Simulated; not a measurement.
**Ac₂O₃ in the La2O3-type structure**

The computed numbers are results of PBE, scalar-relativistic (no spin polarisation) in a plane-wave PAW code at 600 eV, Γ-centred 6×6×4 mesh, 0.05 eV Gaussian smearing. The datasets are the program's generated set soft_2.

```
CELL_PARAMETERS angstrom
4.09983 0.00000 0.00000
-2.04992 3.55056 0.00000
0.00000 0.00000 6.38239
ATOMIC_POSITIONS crystal
Ac 0.33333 0.66667 0.24679
Ac 0.66667 0.33333 0.75321
O 0.00000 0.00000 0.00000
O 0.33333 0.66667 0.64348
O 0.66667 0.33333 0.35652
```

The compound is reported in the structure type of the start.

The run above is the reference. The same cell was run again with other input settings; several of them aren't fit for production, so the rows show the settings' effect and aren't properties of the material.

```tsv
keys changed	outcome	ΔE (meV/atom)	P (GPa)	gap on the mesh (eV)	cell moment (μB)	largest force component (eV/Å)	SCF iterations	rough core-seconds	new warnings
none (reference)	converged	0.0	0.0	3.52	–	0.001	–	–	–
kpoints.mp_grid.grid: [6, 6, 4] → [3, 3, 2]	converged	0.9	0.0	3.53	–	0.027	10	7	–
kpoints.mp_grid.grid: [6, 6, 4] → [5, 5, 3]; scf.initial_density.chi_scale: 0.0	converged	0.1	0.0	3.64	–	0.001	10	11	–
scf.occupations.width: 0.05 → 0.3; basis.ecutwfc: 600 → "33.1 Ry"	converged	3.2	0.0	3.52	–	0.000	10	18	cutoff below recommended
scf.mixing.preconditioner: "resta"; hamiltonian.pseudopotentials: {"kind": "nc"}	converged	–	0.4	3.29	–	0.044	10	10	cutoff below recommended
kpoints.mp_grid.grid: [6, 6, 4] → [4, 4, 3]	converged	0.3	0.0	3.57	–	0.002	10	10	–
scf.mixing.preconditioner: "none"; scf.lower_state_search: "standard"	converged	0.0	0.0	3.52	–	0.001	9	18	–
```

ΔE is the energy with the smearing extrapolated to zero. It is left out where the change alters the Hamiltonian or the spin treatment. The varied runs start from atomic densities (corrected by the program's trained start where that serves), with the default search for lower states unless a row changes it.

(1) What happens with these changes: kpoints.mp_grid.grid: [6, 6, 4] → [5, 5, 3]; scf.mixing.algorithm: "broyden"; scf.mixing.beta: 0.2?

(2) What happens with these changes: basis.ecutrho_ratio: 5 → 4; hamiltonian.dispersion: "d4"?

Answers:

(1) outcome converged, ΔE (meV/atom) 0.1, P (GPa) 0.0, gap on the mesh (eV) 3.64, largest force component (eV/Å) 0.001, SCF iterations 14, rough core-seconds 13.

(2) outcome converged, P (GPa) -6.2, gap on the mesh (eV) 3.52, largest force component (eV/Å) 0.012, SCF iterations 10, rough core-seconds 17, new warnings cutoff below recommended.

Other pseudopotential files need their own cutoff; where it is too low, pressure and moments show the cutoff and not the files.

The pair part of a dispersion correction pulls inward (a three-body part mostly pushes out), and in metals and ionic crystals with large ions it often overbinds.

1 further run (cut off, refused for memory, with changed atoms or starts, or in doubt) is left out.

Of the reference: Semilocal functionals underestimate band gaps, commonly by a third or more. No spin–orbit coupling, a notable omission for heavy elements.

Hardware used for the timed runs behind this: 4 threads of AMD EPYC 7R43 (Zen 3). The hosts were shared, and the program was a development build.
